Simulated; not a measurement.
An ordered 4-atom cell of Sr2SO on the rocksalt lattice (P4/mmm), relaxed with r2SCAN. Space group P4/mmm (No. 123), tetragonal; a = 4.021 Å, c = 5.692 Å in the conventional setting, 23.01 Å³ an atom. Around O lie 6 Sr at 2.84–2.85 Å; around Sr lie 4 S at 2.84 Å and 2 O at 2.85 Å; around S lie 6 Sr at 2.84–2.85 Å; around Sr lie 4 O at 2.84 Å and 2 S at 2.85 Å.

The axes x, y and z are those of this cell:
```xyz
4
Lattice="4.0209 0.0000 0.0000 0.0000 4.0209 0.0000 0.0000 0.0000 5.6919" Properties=species:S:1:pos:R:3 pbc="T T T"
O     0.0000    0.0000    0.0000
Sr    0.0000    0.0000    2.8459
S     2.0104    2.0104    2.8459
Sr    2.0104    2.0104    0.0000
```

Unstrained: The PBE gap is direct at Γ: 2.201 eV. The r2SCAN gap is direct at Γ: 2.616 eV. With HSE06 the gap is 3.412 eV and direct, at Γ. Meshes: PBE 6×6×4, r2SCAN 6×6×4, HSE06 4×4×4. Strains are changes of length per length. After each strain the atoms were relaxed again with r2SCAN within the symmetry that the strain leaves, so tilts or polar shifts that break it weren't tested; points keep the names that they have in the unstrained zone. All values are calculated for a non-magnetic cell, which may be hypothetical.

Problem. Estimate what uniaxial +5.64 % along x, other directions held does to the gap.

Solution. PBE: the gap goes from 2.201 to 2.164 eV (-0.037 eV); with r2SCAN the top three valence levels at Γ, grouped 2+1 from the top over 45 meV, become 1+1+1 over 134 meV. r2SCAN: the gap goes from 2.616 to 2.570 eV (-0.046 eV). HSE06: the gap goes from 3.412 to 3.361 eV (-0.051 eV). The r2SCAN energy rises by 24.6 meV an atom.

Problem. Apply isotropic +2.31 % on every length. How far does the gap move, against the unstrained cell?

Solution. PBE: the gap goes from 2.201 to 2.246 eV (+0.045 eV); with r2SCAN the top three valence levels at Γ, grouped 2+1 from the top over 45 meV, become 2+1 over 59 meV. r2SCAN: the gap goes from 2.616 to 2.655 eV (+0.039 eV). HSE06: the gap goes from 3.412 to 3.444 eV (+0.032 eV). The r2SCAN energy rises by 20.4 meV an atom.

The meshes of the hybrids are coarse, so their gaps aren't converged to the digits shown.

The splittings at Γ are without spin-orbit coupling, which regroups them where it is of like size or larger.

Wall-clock times with 4 atoms in the input: PBE single point (2 runs), 2.9 to 4.4 s each on 4 threads; r2SCAN single point (3 runs), 6.8 to 17 s each on 2 to 4 threads; PBE band structure, 11 s on 2 threads; PBE relaxation, 34 s on 2 threads; r2SCAN relaxation, 46 s on 2 threads; HSE06 single point (3 runs), 82 s to 3.6 min each on 2 to 4 threads. The processor wasn't recorded. The times give a sense of scale, and aren't a controlled comparison. The program was a development build.
